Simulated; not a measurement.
**Relaxing TaP3**

Method: DFT PBE, scalar-relativistic, plane waves, PAW. Cutoff 420 eV, Γ-centred k mesh, Gaussian smearing, no spin polarisation in the final step.

TaP3 was placed on the Na3As structure type (P6_3/mmc, No. 194), with Ta in place of As, P in place of Na, at a guessed volume.

```
CELL_PARAMETERS angstrom
4.71150 0.00000 0.00000
-2.35575 4.08028 0.00000
0.00000 0.00000 8.23110
ATOMIC_POSITIONS crystal
Ta 0.33333 0.66667 0.25000
Ta 0.66667 0.33333 0.75000
P 0.00000 0.00000 0.25000
P 0.00000 0.00000 0.75000
P 0.33333 0.66667 0.58330
P 0.66667 0.33333 0.08330
P 0.33333 0.66667 0.91670
P 0.66667 0.33333 0.41670
```

Cell and atoms relax at zero pressure; the relaxation can't lower the symmetry of the start. After a coarse first stage the cell is made exact in the group found at 0.06 Å.

Formation energies are uncorrected and refer to the elements' standard structures at the same level.

**Question.** Which crystal results?

**Answer.** It keeps P6_3/mmc (No. 194). The result has the Na3As structure. Conventional cell: a = 4.327 Å, c = 7.932 Å. Ta has 3 P at 2.50 Å and 8 P at 2.70–2.80 Å; P on Wyckoff site b (2 atoms of the primitive cell) has 3 Ta at 2.50 Å and 6 P at 2.80 Å; P on Wyckoff site f (4 atoms of the primitive cell) is coordinated by 1 P at 2.53 Å, 4 Ta at 2.70–2.80 Å and 6 P at 2.80–2.88 Å.

```
Ta P
1.0
     4.32694    0.00000    0.00000
    -2.16347    3.74724    0.00000
     0.00000    0.00000    7.93162
Ta P
2 6
Direct
  0.33333 0.66667 0.25000
  0.66667 0.33333 0.75000
  0.00000 0.00000 0.25000
  0.00000 0.00000 0.75000
  0.33333 0.66667 0.59020
  0.66667 0.33333 0.09020
  0.33333 0.66667 0.90980
  0.66667 0.33333 0.40980
```

**Question.** What are its volume, energy, density and gap?

**Answer.** The volume per atom is 16.08 Å³, the density is 7.07 g/cm³ and the energy over the elements is -0.04 eV/atom. The gap on the 12×12×6 mesh is 0 eV (a metal).

The final run used a 12×12×6 mesh on its 8-atom cell and 0.10 eV smearing. For metals, differences of a few meV/atom aren't resolved. Spin–orbit coupling is left out. A structure relaxed within its symmetry needn't be a true minimum. The steps took roughly 2.4 core-minutes in all.